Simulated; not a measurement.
**ZnCr2Se4 — electric field gradients**

The cell is a COD entry whose atoms were relaxed with PBE, the cell held.

```
Zn Cr Se
1.0
     0.00000    5.22000    5.22000
     5.22000    0.00000    5.22000
     5.22000    5.22000    0.00000
Zn Cr Se
2 4 8
Direct
  0.50000 0.50000 0.50000
  0.75000 0.75000 0.75000
  0.12500 0.12500 0.12500
  0.62500 0.12500 0.12500
  0.12500 0.12500 0.62500
  0.12500 0.62500 0.12500
  0.88490 0.88490 0.88490
  0.90470 0.36510 0.36510
  0.88490 0.88490 0.34530
  0.36510 0.90470 0.36510
  0.34530 0.88490 0.88490
  0.36510 0.36510 0.36510
  0.88490 0.34530 0.88490
  0.36510 0.36510 0.90470
```

Atom numbers follow the list; atoms alike are taken as one site, whose name carries the number of the first.

Level of theory: DFT, PBE, plane waves and PAW, scalar-relativistic, collinear spin, 420 eV cutoff, Γ-centred 8×8×8 k-points, Fermi–Dirac smearing 0.05 eV. Start moments as typed (μB): 0 0 3 3 -3 -3 0 0 0 0 0 0 0 0 by atom.

V_zz is the principal component of the electric field gradient with the largest magnitude, η = (V_xx − V_yy)/V_zz and C_Q = eQV_zz/h. Directions are in the Cartesian axes of the cell vectors above, for the atom listed; none is given where the gradient is under 0.02 or η is above 0.95.

(1) What field gradients does the calculation give at each kind of site?

Results:

(1) 

```csv
site,first atom,first shell,V_zz (10²¹ V/m²),η,"direction of V_zz (x, y, z)"
Zn,1,4 Se at 2.44 Å,-0.019,0.00,–
Cr,3,6 Se at 2.51 Å,0.33,0.73,0.00 0.71 -0.71
Se,7,"1 Zn at 2.44 Å, 3 Cr at 2.51 Å",6.94,0.06,0.54 0.59 0.59
```

At Se V_zz points along its one bond to Zn (within 3°).

Runs of this kind can end above the lowest electronic state. The magnetic order is the one that the run reached from its start moments, not necessarily the measured one; the program found signs of a lower order.

Run time: a run of the calculation behind this (14 atoms in its input) took 3.3 min on 4 threads of AMD EPYC 7R43 (Zen 3), with a peak memory of 4.4 GiB. The command was `dft run input.yaml --threads 4 --pin off --max-ram 10240MiB --backend cpu --events-out ev --progress --plain --runs-dir out`. The host was shared, and the program was a development build.
